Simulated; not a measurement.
Method: DFT PBE, scalar-relativistic, plane waves, PAW. All cells share a 420 eV cutoff and Γ-centred k meshes spaced at most about 0.3 Å⁻¹ (about 0.25 or finer for metals, 2π included). No spin polarisation.

Each guess is relaxed in cell and atoms at zero pressure, on a coarse mesh first where it starts far from rest and then on a converged one. The steps can't lower the symmetry of the start, but it can rise. Energies are static (0 K, no zero-point motion).

Two unrelaxed guesses for CaGe2N3:

A.

Space group P-3m1 (No. 164). a = 3.549 Å, b = 3.549 Å, c = 8.650 Å, α = 90.00°, β = 90.00°, γ = 120.00°
| atom | site | symmetry | x | y | z |
| --- | --- | --- | --- | --- | --- |
| Ca | 1a | -3m. | 0.0000 | 0.0000 | 0.0000 |
| Ge | 2d | 3m. | 0.3333 | 0.6667 | 0.6742 |
| N | 1b | -3m. | 0.0000 | 0.0000 | 0.5000 |
| N | 2d | 3m. | 0.3333 | 0.6667 | 0.1517 |

B.

Space group P-3m1 (No. 164). a = 5.282 Å, b = 5.282 Å, c = 4.329 Å, α = 90.00°, β = 90.00°, γ = 120.00°
```csv
atom,site,symmetry,x,y,z
Ca,1b,-3m.,0.0000,0.0000,0.5000
Ge,2d,3m.,0.3333,0.6667,0.6979
N,3e,.2/m.,0.0000,0.5000,0.0000
```

Question: Do they relax into the same structure? If not, which is lower?

Answer: No. A ends lower, by 0.52 eV/atom. A: P-3m1 at 15.7 Å³/atom → P-3m1 at 11.5 Å³/atom; B: P-3m1 at 17.4 Å³/atom → P-3m1 at 18.3 Å³/atom. Counting N atoms around Ca and Ge (those within 1.25 times the shortest such distance or 1.15 times the sum of covalent radii, 1.27 where that leaves under three; the shortest distance is added where it exceeds 1.18 times the sum of covalent radii), the end of A has Ca 6, Ge 6 and the end of B has Ca 12 from 3.5 Å, Ge 3. End of A. Conventional cell: a = 3.154 Å, c = 7.975 Å. Around Ca lie 6 N at 2.44 Å, 6 Ca at 3.15 Å and 6 Ge at 3.25 Å; Ge is surrounded by 6 N at 2.11–2.23 Å, 9 Ge at 3.15–3.17 Å and 3 Ca at 3.25 Å; N on a site of symmetry -3m has 6 Ge at 2.23 Å; 1 more site not described. End of B. Conventional cell: a = 6.002 Å, c = 3.525 Å. Ca has 12 N at 3.48 Å, 2 Ca at 3.53 Å and 6 Ge at 3.77 Å; Ge is surrounded by 3 N at 1.75 Å, 5 Ge at 3.51–3.53 Å, 3 N at 3.69 Å and 3 Ca at 3.77 Å; N is surrounded by 2 Ge at 1.75 Å, 4 N at 3.00 Å and 4 Ca at 3.48 Å.

Ends held by symmetry can be saddle points. In P-3m1 at 11.5 Å³/atom, P-3m1 at 18.3 Å³/atom an odd number of electrons in the primitive cell allows no gap without spin; a larger cell or a magnetic state could open one. A magnetic state wasn't ruled out in cells without spin, among them P-3m1 at 11.5 Å³/atom, P-3m1 at 18.3 Å³/atom.
